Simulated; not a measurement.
Input

```yaml
crystal:
  lattice:
    - [3.1384630669, 0.0, 0.0]
    - [0.0, 3.1384630669, 0.0]
    - [0.0, 0.0, 3.1384630669]
  atoms:
    - { symbol: Sc, position: [0.0, 0.0, 0.0] }
hamiltonian:
  xc: rpbe
  pseudopotentials:
    kind: paw
    paw:
      Sc: "pseudopotentials/Sc.paw"
basis:
  ecutwfc: 420
  fft_grid_basis: typed
kpoints:
  mp_grid: { grid: [12, 12, 12], shift: [0, 0, 0] }
magnetization:
  spin_polarized: false
scf:
  occupations: { method: fermi_dirac, width: 0.1 }
  lower_state_search: "off"
output:
  stress: true
  write_density: true
  write_potential: true
  elf: true
  volumetric_format: npy
```

Terminal output

```
Engine: dft, aarch64-unknown-linux-gnu
Pseudopotentials: kind: paw
Pseudopotential: Sc, paw, valence charge 11, recommended cutoff 420 eV (normal) 
Functional definition: RPBE
  parameter kappa = 0.804
  parameter beta = 0.06672455060314922
  exchange = rpbe_x(kappa = kappa, mu = beta*pi^2/3)
  correlation = pbe_c(beta = beta)
Crystal: 1 atoms, lattice volume = 30.914 Å³
Basis set: ecut = 420 eV, 619 PW (Γ)
Bands: 10, of which v1, the nominal top of the filled ones, is band 6 counted from 1 (5 counted from 0)
Symmetry: 48 space group operations
Space group: Pm-3m (ITA 221), of the structure as read, at distance tolerance 3.1e-5 Å
k-points: 84 of 1728
Non-local potential: Sc, projectors of the file, l = 0: 3, l = 1: 2, l = 2: 3, l = 3: 1
PAW form: soft (Blöchl's): semilocal exchange-correlation on the pseudo side does not see the compensation charge
PAW frozen core: Sc, regenerated for the run's functional, and the local potential with it (the file was generated under x = pbe(κ = 0.804, μ = 0.2195149727645171), c = pbe(β = 0.06672455060314922))
PAW one-centre angular grid: Sc, 590 points (default); XC on 64 Gauss nodes
Initial density: superposition of atomic densities (neutral atoms: chi_scale 0, normalization atom), corrected by the library's trained network
Initial wavefunctions: pseudopotential atomic-orbital guess
Functional: x = rpbe, c = pbe(β = 0.06672455060314922)
SCF iter   1: F=—  HF=-2139.397907 eV  |F-HF|=—  |Δ(HF+E_count)|=         —  Δρ=5.68e-3  dr2=7.99e-3  ethr=1.77e-3  ⟨swp⟩=4.2  Hψ=4490  notcnv=0
SCF iter   2: F=—  HF=-2139.396766 eV  |F-HF|=—  |Δ(HF+E_count)|=   1.14e-3  Δρ=2.88e-3  dr2=1.65e-3  ethr=7.26e-5  ⟨swp⟩=1.1  Hψ=1524  notcnv=0
SCF iter   3: F=—  HF=-2139.396923 eV  |F-HF|=—  |Δ(HF+E_count)|=   1.57e-4  Δρ=6.38e-4  dr2=8.98e-5  ethr=1.50e-5  ⟨swp⟩=2.0  Hψ=958  notcnv=0
SCF iter   4: F=—  HF=-2139.396950 eV  |F-HF|=—  |Δ(HF+E_count)|=   2.73e-5  Δρ=7.67e-5  dr2=1.95e-6  ethr=8.17e-7  ⟨swp⟩=2.2  Hψ=1060  notcnv=0
iter 5 did not close the SCF: its close was put off for the readings that it lacked (scf_convergence_deferred on its scf_iter line)
SCF iter   5: F=-2139.396951 eV  HF=-2139.396951 eV  |F-HF|=5.49e-9  |Δ(HF+E_count)|=   5.63e-7  Δρ=1.11e-5  dr2=2.59e-8  ethr=1.77e-8  ⟨swp⟩=3.0  Hψ=1479  notcnv=0
SCF iter   6: F=-2139.396951 eV  HF=-2139.396951 eV  |F-HF|=4.87e-10  |Δ(HF+E_count)|=   4.71e-9  Δρ=1.38e-6  dr2=7.39e-10  ethr=2.35e-10  ⟨swp⟩=4.0  Hψ=3848  notcnv=0
SCF 1 converged in 6 iterations: F = -2139.396951 eV  dr2 = 7.39e-10
SCF converged after 6 iterations
Free energy (F): -2139.396951 eV
Harris-Foulkes:  -2139.396951 eV  (|F-HF|=4.87e-10)
Internal energy: -2139.299933 eV  (E = F + TS)
E sigma→0 (E₀):  -2139.348442 eV
Entropy (-TS):   -0.097018 eV (-97.018 meV/atom)
Fermi energy:    7.110939 eV
--- Per-component energies (eV) ---
  E_band       = -197.753687
  E_kinetic    = 258.559765
  E_local      = -964.682519  (includes V_loc(G=0)·N_el)
  E_nonlocal   = 83.335126
  E_hartree    = 334.153432
  E_xc         = -103.226428
  E_vxc        = -127.203758  (∫ρ·V_xc dr)
  E_paw        = -959.806592  (= ΣΔE_a)
  E_vpaw       = -116.068225  (= ΣTr[D̂ρ^β])
  E_aug_tail   = 0.000008  (compensation charges beyond the density's cutoff)
  E_ewald      = -787.580626
  E_core_change = -0.052098  (= ΣΔE_core)
  E_smearing   = -0.097018  (= −TS)
  E_closure    = 0.000000  (closes the sum)
  Σ components = -2139.396951   (vs F -2139.396951, Δ=0.00e0)
--- Stress (GPa, compression-positive) ---
       -3.146276      -0.000000       0.000000
        0.000000      -3.146276       0.000000
        0.000000       0.000000      -3.146276
  P = ⅓ Tr σ = -3.1463 GPa (-31.463 kbar)
--- Band table (eV; the first three rows and the last of 84) ---
  k-point 0: bands = ["-43.0537", "-21.4516", "-21.4516", "-21.4516", "2.4480", "6.7794", "6.7794", "10.2177", "10.2177", "10.2177"]
  k-point 1: bands = ["-43.0516", "-21.4719", "-21.4499", "-21.4499", "2.5695", "6.8093", "6.8411", "10.1200", "10.1200", "10.2247"]
  k-point 2: bands = ["-43.0459", "-21.5270", "-21.4453", "-21.4453", "2.9238", "6.8926", "6.9973", "9.8698", "9.8698", "10.2441"]
  k-point 83: bands = ["-42.9629", "-21.6747", "-21.6747", "-21.6747", "6.8667", "6.8667", "6.8667", "10.9683", "10.9683", "14.0102"]
```

Run time: the RPBE equation of state behind this took 0.9 s of wall time on 2 threads (processor not recorded). The program was a development build.
